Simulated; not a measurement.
## Energy against total moment in CrSi7O16

We look at CrSi7O16: a small unrelaxed cell with one substitutional d or f atom, with 24 atoms per cell. One Si of COD entry 9006293 is replaced by Cr, with no charge compensation. Forces or pressure are large, so the cell is far from its computed equilibrium.

```
Si Cr O
1.0
     9.69040    0.00000    0.00000
    -1.60682    6.79788    0.00000
    -1.46618   -3.26032    6.04591
Si Cr O
7 1 16
Direct
  0.29166 0.46845 0.85699
  0.78107 0.47022 0.85741
  0.09350 0.36468 0.44053
  0.58818 0.37026 0.43286
  0.08786 0.71452 0.84236
  0.59583 0.72498 0.85170
  0.27719 0.21594 0.11816
  0.77069 0.23174 0.12379
  0.33833 0.34139 0.99270
  0.83553 0.34677 0.99408
  0.08839 0.61504 0.58091
  0.58937 0.61339 0.59249
  0.19029 0.62592 0.97382
  0.69660 0.61912 0.97327
  0.15447 0.98345 0.95281
  0.64545 0.98319 0.95579
  0.19821 0.37713 0.28370
  0.68655 0.36230 0.26093
  0.42429 0.21295 0.29112
  0.92328 0.20726 0.28237
  0.16631 0.29037 0.60992
  0.67630 0.29115 0.61153
  0.41977 0.63786 0.84296
  0.90955 0.63090 0.82729
```

Site labels below count the atoms in this order, from 1.

The calculation used DFT, PBE, PAW, plane waves, scalar-relativistic.

```
Plane-wave cutoff : 420 eV
k-point mesh      : 1×2×2 (Γ-centred)
Occupations       : Fermi–Dirac smearing, 0.01 eV
Valence electrons : 138
```

The total moment includes the space between the atomic spheres.

A semilocal functional without U tends to delocalise d and f electrons, and can give a metal where the real compound is an insulator.

The mesh is coarse, so energy differences (and at times their sign) aren't converged.

Each run fixes N↑ − N↓ and starts with that moment spread in parallel over the Cr atoms; no search for lower states follows. F is the free energy per cell, and F(lowest) that of the lowest run, the runs with a free moment included. Each row is one local solution, which need not be the lowest state at that M. The run at M = 0 starts without moments and gives the spin-unpolarised solution. The cell holds one magnetic atom, so only parallel order fits; orders in a larger cell may lie lower. The program warns that the SCF threshold is loose for stress, so pressures can be off by 0.1 GPa or more.

The run at M = 4.00 μB took 7.1 s on 4 threads of Arm Neoverse V2, with other jobs on the host, peak memory 1.1 GiB.

```csv
fixed M (μB/cell),F − F(lowest) (meV/cell),moments of Cr8 O18 O20 (μB),pressure (GPa)
0.00,918,0.00 0.00 0.00,9.9
2.00,0,1.20 0.04 0.04,10.0
4.00,5323,1.58 0.13 0.27,12.9
6.00,11831,1.81 0.22 0.36,16.1
```

The lowest fixed-moment run is the one at M = 2.00 μB (0 meV). With the constraint released: “usual moment, free total moment [Cr8 3.00 μB]” ends at 2.00 μB, 0 meV; “usual moment scaled by 0.1, free total moment [Cr8 0.30 μB]” ends at 2.00 μB, 0 meV.
